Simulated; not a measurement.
Computed properties of BaF$_{2}$

```
Ba F
1.0
     4.20259    0.00000    0.00000
    -2.10130    3.63955    0.00000
     0.00000    0.00000    5.40998
Ba F
1 2
Cartesian
  0.0000 0.0000 0.0000
  0.0000 2.4264 0.9808
  2.1013 1.2132 4.4291
```

Atoms are numbered in the order listed.

Conventional cell: a = 4.203 Å, b = 4.203 Å, c = 5.410 Å, α = 90.00°, β = 90.00°, γ = 120.00°. Around Ba (atom 1) lie 6 F at 2.62 Å. F (atom 2) has 3 Ba at 2.62 Å as nearest neighbours.

The cell was built from the CdI2 type and relaxed in the same program, and has space group P-3m1; it needn't be a known or the stable phase.

Spin–orbit coupling is left out, though it moves levels of the heavy atoms by tenths of an eV or more.

Methods: DFT, PBE, all-electron LAPW, scalar-relativistic; DFT, PBE, PAW with the program's default frozen-core files, scalar-relativistic; DFT, PBE, all-electron PAW with datasets made for the crystal, scalar-relativistic.

For LAPW: a Γ-centred 12×12×7 k mesh, Fermi–Dirac smearing of 0.08 eV, basis error target 0.5 meV/atom, no spin polarisation. PAW takes a cutoff of 420 eV at this cell. The crystal-made all-electron datasets (AE datasets) take a cutoff of 300 eV at this cell. The runs share mesh, smearing and spin set-up. Values come from LAPW unless marked.

Spin–orbit coupling is left out, which moves gradients at and beside heavy atoms by some per cent and at worst by a factor of two.

```json
{
  "Band gap": "5.77 eV, indirect from the line H (0.333, 0.333, 0.5)–A (0, 0, 0.5) to Γ (the direct gap is only 0.02 eV larger)",
  "Smallest direct gap on the path": "5.79 eV",
  "Löwdin charges (with 0.24 e of the cell spilling out of the atomic basis, so their sizes and signs hang on that basis)": "Ba1 1.84, F2 -0.80 e",
  "Bader charges (from the PAW run)": "Ba1 +1.68, F2 -0.84 e",
  "Field gradients Vzz (crystal-made datasets)": "Ba1 21.34 (η = 0.00), F2 -0.42 (η = 0.00) in 10²¹ V/m²",
  "Volume per atom": "27.58 Å³",
  "Pressure at this cell": "0.02 GPa"
}
```

Time and hardware: 3 timed runs behind this (inputs of 3 atoms) took 29 to 75 s of wall time each, on one thread (processor not recorded). The program was a development build.
